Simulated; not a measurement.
Method: DFT PBE, scalar-relativistic, plane waves, PAW. Cutoff 420 eV, Γ-centred meshes of about 0.25 Å⁻¹ or finer for metals and 0.3 Å⁻¹ for insulators (2π included), Gaussian smearing. No spin polarisation.

These relaxed cells of LiBe4 all derive from the bcc lattice, more or less distorted, and differ in how Li and Be are arranged on its sites.

Cell 1.

```cif
data_structure
_symmetry_space_group_name_H-M 'R-3m:H'
_symmetry_Int_Tables_number 166
_cell_length_a 3.6544
_cell_length_b 3.6544
_cell_length_c 11.2113
_cell_angle_alpha 90.000
_cell_angle_beta 90.000
_cell_angle_gamma 120.000
_cell_volume 129.66
loop_
_atom_site_label
_atom_site_type_symbol
_atom_site_symmetry_multiplicity
_atom_site_Wyckoff_symbol
_atom_site_fract_x
_atom_site_fract_y
_atom_site_fract_z
_atom_site_occupancy
Li1 Li 3 b 0.66667 0.33333 0.83333 1
Be1 Be 6 c 0.00000 0.00000 0.90625 1
Be2 Be 6 c 0.00000 0.00000 0.70117 1
```

Cell 2.

```cif
data_structure
_symmetry_space_group_name_H-M 'I4/mmm'
_symmetry_Int_Tables_number 139
_cell_length_a 2.5013
_cell_length_b 2.5013
_cell_length_c 14.4449
_cell_angle_alpha 90.000
_cell_angle_beta 90.000
_cell_angle_gamma 90.000
_cell_volume 90.38
loop_
_atom_site_label
_atom_site_type_symbol
_atom_site_symmetry_multiplicity
_atom_site_Wyckoff_symbol
_atom_site_fract_x
_atom_site_fract_y
_atom_site_fract_z
_atom_site_occupancy
Li1 Li 2 a 0.00000 0.00000 0.00000 1
Be1 Be 4 e 0.00000 0.00000 0.37940 1
Be2 Be 4 e 0.50000 0.50000 0.29385 1
```

Cell 3.

```cif
data_structure
_symmetry_space_group_name_H-M 'Fmmm'
_symmetry_Int_Tables_number 69
_cell_length_a 2.6057
_cell_length_b 3.5749
_cell_length_c 18.8383
_cell_angle_alpha 90.000
_cell_angle_beta 90.000
_cell_angle_gamma 90.000
_cell_volume 175.48
loop_
_atom_site_label
_atom_site_type_symbol
_atom_site_symmetry_multiplicity
_atom_site_Wyckoff_symbol
_atom_site_fract_x
_atom_site_fract_y
_atom_site_fract_z
_atom_site_occupancy
Li1 Li 4 a 0.00000 0.00000 0.00000 1
Be1 Be 8 i 0.00000 0.00000 0.39002 1
Be2 Be 8 i 0.50000 0.00000 0.29670 1
```

Question: Rank the orderings by energy per atom.

Answer: Cell 1 (R-3m) is lowest; cell 2 (I4/mmm) lies 21 meV/atom higher and cell 3 (Fmmm) lies 35 meV/atom higher. Cell 1, 8.6 Å³/atom, no gap on its mesh: Li has 8 Be at 2.26 Å and 6 Be at 2.58 Å; Be on its first site is surrounded by 5 Be at 2.10–2.30 Å, 3 Li at 2.26 Å and 6 Be at 2.55–2.67 Å; Be on its second site is surrounded by 7 Be at 2.21–2.30 Å, 1 Li at 2.26 Å, 3 Be at 2.55 Å and 3 Li at 2.58 Å. Cell 2, 9.0 Å³/atom, no gap on its mesh: around Li lie 8 Be at 2.48 Å and 4 Li at 2.50 Å; Be on its first site is surrounded by 4 Be at 2.16 Å, 4 Li at 2.48 Å and 5 Be at 2.50 Å; Be on its second site has 8 Be at 2.16–2.18 Å and 5 Be at 2.50 Å. Cell 3, 8.8 Å³/atom, no gap on its mesh: around Li lie 4 Li at 2.21 Å, 4 Be at 2.45 Å, 2 Li at 2.61 Å and 4 Be at 2.74 Å; Be on its first site is surrounded by 6 Be at 2.19–2.21 Å, 2 Li at 2.45 Å, 4 Be at 2.51–2.61 Å and 2 Li at 2.74 Å; Be on its second site has 8 Be at 2.19–2.21 Å and 6 Be at 2.51–2.61 Å.

The k mesh leaves some 4 meV/atom of noise in the energy of each metallic cell. With atoms moved at random, cell 1 came back. Cell 2 and cell 3 had no clear such test and can be saddle points. Other orderings may lie lower. Some candidate types were left out of the draw beforehand, so a known form may be missing.

Wall time of the runs, where recorded: PBE cell relaxation (3 runs, 5 atoms), 24 to 83 s each on one thread; PBE phonon run, 2.8 min on 3 threads. They ran on Arm Neoverse V1. Launch command of the longest: `dft run input.yaml --threads 3 --pin off --max-ram 7680MiB --backend cpu --events-out ev --progress --plain --runs-dir out`. The times give a sense of scale, and aren't a controlled comparison. The hosts were shared, and the program was a development build.
